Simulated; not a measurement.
Phonon dispersion of SiO$_{2}$

Computed with DFT PBE, scalar-relativistic, plane waves, PAW. Cutoff 420 eV, 6×6×4 k-points (Γ-centred), fixed occupations. No spin polarisation. Phonons by linear response, acoustic sum rule imposed.

Relaxed structure:
```
Si O
1.0
     4.36962   -2.57195    0.00213
     4.36962    2.57195    0.00213
    -2.86629    0.00000    8.35189
Si O
4 8
Direct
  0.65061 0.09941 0.37588
  0.09941 0.65061 0.87588
  0.27057 0.72868 0.25068
  0.72868 0.27057 0.75068
  0.50450 0.37877 0.27640
  0.82358 0.94900 0.80321
  0.22066 0.74821 0.06354
  0.74821 0.22066 0.56354
  0.40788 0.96602 0.35949
  0.96602 0.40788 0.85949
  0.94900 0.82358 0.30321
  0.37877 0.50450 0.77640
```

The cell was found from a structure generator's guess, not taken from experiment. The q mesh is coarse, so values between its points are rough.

Force constants from linear response on a 2×2×1 q mesh.

Path: Γ–C | C2–Y2–Γ–M2–D | D2–A–Γ | L2–Γ–V2. Only the points of the 2×2×1 mesh were computed; the rest is interpolation, which is rough on so few points. On the mesh no mode is imaginary. Distance along the path (Å⁻¹), then the branches (cm⁻¹, negative for imaginary; the LO field is included):
```
0.000  0 0 0 45 54 86 122 185 249 262 296 305 316 361 364 386 412 419 440 444 467 500 694 739 745 750 753 775 1034 1038 1046 1049 1100 1146 1166 1199
0.212  -22 57 65 80 98 120 152 201 230 278 281 310 324 357 363 386 408 411 436 441 482 501 659 732 745 756 763 780 1035 1038 1047 1049 1109 1146 1166 1195
0.424  -14 96 109 130 144 172 189 209 240 266 309 322 330 344 356 375 394 398 424 434 492 533 609 699 751 771 773 784 1036 1040 1047 1049 1126 1149 1166 1185
0.635  41 128 131 158 167 189 201 220 253 292 300 322 324 336 350 365 391 396 420 427 502 562 581 659 756 769 792 795 1040 1042 1047 1048 1141 1152 1162 1171
0.847  66 86 125 173 194 201 220 226 254 266 284 309 328 336 340 379 389 403 418 421 515 534 614 639 756 767 798 802 1040 1045 1047 1047 1147 1151 1157 1163
0.894  70 76 114 181 188 199 215 221 259 273 290 308 325 332 340 378 390 403 416 420 505 543 612 646 756 767 796 800 1040 1045 1047 1047 1147 1151 1157 1163
0.988  57 75 96 149 170 202 224 232 272 278 300 312 320 322 338 377 388 402 414 420 488 563 605 666 755 768 787 795 1039 1044 1046 1047 1146 1152 1158 1164
1.081  44 66 93 114 139 219 238 241 273 281 307 311 315 324 337 375 379 401 412 420 476 580 601 687 754 770 775 787 1038 1042 1044 1048 1146 1152 1160 1165
1.175  40 54 91 97 116 230 246 252 265 282 308 310 312 328 344 368 376 399 412 419 470 590 599 703 753 763 771 782 1038 1041 1043 1048 1146 1153 1161 1166
1.317  40 50 88 106 111 222 241 245 259 287 304 306 315 334 352 365 374 400 413 419 468 583 605 708 753 760 773 781 1038 1040 1043 1048 1142 1156 1159 1168
1.506  39 49 87 96 157 171 184 204 256 258 301 310 332 342 362 368 388 408 420 422 468 548 627 725 752 756 777 783 1039 1040 1044 1049 1128 1149 1167 1171
1.696  35 38 66 82 110 121 154 200 230 253 300 313 317 347 369 379 406 413 428 431 481 505 658 736 750 752 771 787 1038 1040 1045 1050 1112 1144 1170 1179
1.887  -14 15 31 55 63 88 126 187 250 256 297 306 315 357 366 385 415 415 432 440 475 497 687 739 746 751 763 776 1036 1042 1046 1049 1100 1146 1168 1188
1.982  0 0 0 45 54 86 122 184 249 261 297 305 316 361 363 386 412 416 432 440 470 500 693 739 745 750 764 772 1035 1039 1046 1048 1099 1146 1167 1191
2.164  -14 32 47 75 82 102 132 197 242 256 295 305 316 352 368 384 409 416 430 436 482 498 674 740 746 747 766 786 1038 1039 1046 1049 1106 1145 1165 1187
2.347  47 62 86 98 122 158 164 220 224 252 276 308 331 338 370 376 404 412 423 424 498 510 642 725 746 753 773 800 1039 1041 1047 1050 1122 1144 1161 1177
2.529  70 79 122 131 155 190 201 214 222 242 292 315 319 339 367 368 394 404 414 418 507 535 626 692 753 758 780 799 1040 1042 1048 1050 1139 1148 1157 1166
2.712  80 80 154 154 172 172 194 194 259 259 293 293 335 335 364 364 393 393 414 414 526 526 651 651 759 759 790 790 1041 1041 1048 1048 1151 1151 1156 1156
2.825  97 97 139 139 176 176 204 204 253 253 294 294 334 334 363 363 397 397 415 415 527 527 645 645 762 762 791 791 1042 1042 1048 1048 1150 1150 1156 1156
2.937  107 107 144 144 176 176 225 225 242 242 290 290 333 333 360 360 404 404 416 416 528 528 631 631 766 766 797 797 1044 1044 1048 1048 1149 1149 1156 1156
3.050  85 85 166 166 189 189 223 223 251 251 282 282 332 332 359 359 407 407 418 418 529 529 620 620 766 766 801 801 1044 1044 1049 1049 1147 1147 1157 1157
3.162  66 66 161 161 202 202 229 229 260 260 285 285 325 325 361 361 405 405 419 419 528 528 618 618 764 764 800 800 1044 1044 1050 1050 1145 1145 1162 1162
3.259  58 58 153 153 188 188 244 244 262 262 296 296 320 320 364 364 402 402 419 419 525 525 625 625 762 762 795 795 1042 1042 1050 1050 1144 1144 1166 1166
3.451  73 73 129 129 157 157 230 230 257 257 304 304 332 332 368 368 405 405 418 418 513 513 649 649 760 760 780 780 1038 1038 1052 1052 1138 1138 1175 1175
3.644  86 86 106 106 129 129 198 198 215 215 320 320 330 330 375 375 415 415 426 426 498 498 675 675 757 757 773 773 1036 1036 1051 1051 1129 1129 1182 1182
3.837  45 45 67 67 138 138 168 168 192 192 314 314 341 341 376 376 418 418 434 434 485 485 707 707 750 750 768 768 1035 1035 1047 1047 1122 1122 1187 1187
3.981  26 31 54 55 137 138 154 180 185 195 307 320 339 346 372 378 417 418 433 435 481 486 711 720 746 747 766 768 1035 1036 1046 1046 1117 1125 1184 1190
4.075  21 33 50 53 109 120 137 180 214 216 298 328 330 351 366 382 416 419 432 438 476 490 703 728 745 748 763 770 1035 1036 1046 1046 1109 1134 1178 1195
4.169  15 26 46 49 72 100 128 183 236 240 293 319 326 356 363 385 416 420 432 441 473 494 697 735 745 750 760 771 1035 1036 1046 1046 1103 1141 1172 1198
4.263  6 9 21 45 55 88 123 184 248 258 295 308 317 360 363 386 416 420 432 443 471 496 694 738 745 752 758 772 1035 1036 1046 1046 1100 1146 1168 1200
4.310  -30 23 61 80 176 242 250 264 272 283 300 318 322 332 335 372 375 389 421 432 469 578 585 701 753 762 769 785 1033 1041 1044 1056 1150 1150 1160 1175
4.498  -26 33 71 108 172 202 220 241 265 285 301 313 329 339 349 371 385 390 424 433 472 552 606 708 752 760 771 784 1033 1041 1046 1055 1140 1148 1166 1176
4.686  -13 42 72 132 153 158 179 188 236 277 291 319 328 346 356 387 395 402 429 436 480 517 635 723 749 755 770 785 1033 1041 1048 1053 1123 1145 1166 1184
4.874  9 36 60 67 95 114 139 196 228 270 290 307 323 355 364 386 410 414 436 439 478 497 670 738 745 751 763 781 1034 1040 1046 1050 1107 1145 1166 1194
5.062  0 0 0 45 54 86 122 185 249 261 296 305 316 361 363 386 412 418 439 441 469 500 693 739 745 750 756 775 1034 1038 1046 1048 1100 1146 1167 1198
5.152  -11 25 29 51 69 91 126 187 244 265 295 304 318 359 364 386 412 418 438 441 472 500 686 740 744 751 757 776 1034 1039 1046 1049 1101 1146 1167 1196
5.332  32 48 73 78 122 137 160 207 227 266 284 312 327 350 364 387 405 408 428 435 492 505 650 726 748 755 767 784 1034 1040 1047 1049 1113 1146 1167 1192
5.512  43 79 90 106 175 182 199 216 236 259 282 325 333 341 356 382 392 400 414 425 506 529 621 698 755 762 774 788 1034 1041 1046 1048 1129 1148 1166 1184
5.691  39 90 122 140 160 194 220 242 252 276 292 310 326 346 356 366 385 397 404 419 518 534 629 663 761 767 778 786 1034 1041 1045 1048 1143 1152 1165 1176
```

Time and hardware: the PBE phonon run behind this took 24 min on 4 threads of Arm Neoverse V1, with a peak memory of 2.7 GiB. The command was `dft run input.yaml --threads 4 --pin off --max-ram 8192MiB --backend cpu --events-out ev --progress --plain --runs-dir out`. The host was shared with other jobs. The program was a development build.
